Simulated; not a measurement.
These are results of DFT PBE, scalar-relativistic, plane waves, PAW, not measurements. The screen uses 420 eV, coarse Γ-centred meshes (up to 0.6 Å⁻¹ on the start cell), Gaussian smearing of 0.2 eV, tolerances of 0.08 eV/Å and 0.8 GPa and 16 steps at most, with the symmetry of each start kept. No spin polarisation. Energies are free energies per atom, good to about 0.1 eV/atom between metallic cells, end volumes are rough, and groups of ends are read at 0.1 Å.

Two trial cells of AlRu4, not yet relaxed:

A.

```cif
data_structure
_symmetry_space_group_name_H-M 'P4/mmm'
_symmetry_Int_Tables_number 123
_cell_length_a 4.4448
_cell_length_b 4.4448
_cell_length_c 3.4147
_cell_angle_alpha 90.000
_cell_angle_beta 90.000
_cell_angle_gamma 90.000
_cell_volume 67.46
loop_
_atom_site_label
_atom_site_type_symbol
_atom_site_symmetry_multiplicity
_atom_site_Wyckoff_symbol
_atom_site_fract_x
_atom_site_fract_y
_atom_site_fract_z
_atom_site_occupancy
Al1 Al 1 d 0.50000 0.50000 0.50000 1
Ru1 Ru 4 m 0.26183 0.00000 0.50000 1
```

B.

```cif
data_structure
_symmetry_space_group_name_H-M 'P-3m1'
_symmetry_Int_Tables_number 164
_cell_length_a 2.8113
_cell_length_b 2.8113
_cell_length_c 9.0398
_cell_angle_alpha 90.000
_cell_angle_beta 90.000
_cell_angle_gamma 120.000
_cell_volume 61.88
loop_
_atom_site_label
_atom_site_type_symbol
_atom_site_symmetry_multiplicity
_atom_site_Wyckoff_symbol
_atom_site_fract_x
_atom_site_fract_y
_atom_site_fract_z
_atom_site_occupancy
Al1 Al 1 a 0.00000 0.00000 0.00000 1
Ru1 Ru 2 d 0.33333 0.66667 0.86586 1
Ru2 Ru 2 d 0.33333 0.66667 0.37680 1
```

**Question.** Which is lower as given, and which after relaxing?

**Answer.** As given, B is lower by 9.50 eV/atom. Relaxed, B is lower by 0.89 eV/atom, so the order holds. A goes from P4/mmm at 13.5 Å³/atom to P4/mmm at 17.1 Å³/atom and gains 10.52 eV/atom. B goes from P-3m1 at 12.4 Å³/atom to P-3m1 at 13.9 Å³/atom and gains 1.91 eV/atom. The closest pair in A goes from Ru–Ru at 1.65 Å to Ru–Ru at 2.37 Å. The closest pair in B goes from Al–Ru at 2.03 Å to Ru–Ru at 2.62 Å. At the end: counting all near atoms (those within 1.25 times the shortest distance at each site; a plus sign parts nearer from farther groups), A has Al 2+8, Ru 5 and B has Al 12, Ru 12.

Timing: of two of the runs behind this (PBE cell relaxation; inputs of 5 atoms), the shorter took 20 s of wall time and the longer 42 s, on one thread of Arm Neoverse V2. Launch command: `dft run input.yaml --threads 1 --pin off --max-ram 2560MiB --backend cpu --events-out ev --progress --plain --runs-dir out`. The hosts were shared with other jobs. The program was a development build.
